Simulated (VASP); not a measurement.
# Cu₂: self-consistent run

Cu₂, molecule in box, 2 atoms in the cell. SCAN; PAW potentials Cu (PBE set).

What the run is for: forces.

## Input

INCAR:
```
METAGGA = SCAN ; ISMEAR = 0
SIGMA = 0.03 ; LWAVE = False
LCHARG = False ; ISIF = 0
PREC = Accurate ; LASPH = True
LREAL = Auto ; ALGO = Normal
EDIFF = 1E-6 ; NELM = 120
GGA_COMPAT = False ; ENCUT = 660
EFERMI = MIDGAP ; NELMDL = -8
LMIXTAU = True ; ROPT = -0.00025
```

KPOINTS:
```
k-points
0
Gamma
  1 1 1
```

POSCAR:
```
Cu
1.0
    9.0000000000      0.0000000000      0.0000000000
    0.0000000000      9.0000000000      0.0000000000
    0.0000000000      0.0000000000     12.0000000000
Cu
2
Direct
    0.5014444400      0.5023333300      0.4103458300
    0.5014444400      0.5023333300      0.5986541600
```

Commands:
```
cat potpaw_PBE.64/Cu/POTCAR > POTCAR
mpirun -np 1 vasp_gam > vasp.out
```

## Result

- Gap on the mesh (eV): 1.776
- Fermi level (eV): -3.575

Levels at the zone centre (eV from the valence top there):

| 1 | 2 | 3 |
|---|---|---|
| -0.025 | 0.000 | 1.776 |

The largest force is 0.761 eV/A.

VASP 6.6.1 took 570 s on 1 core (AMD EPYC 9R14 (Zen 4)), a shared host.
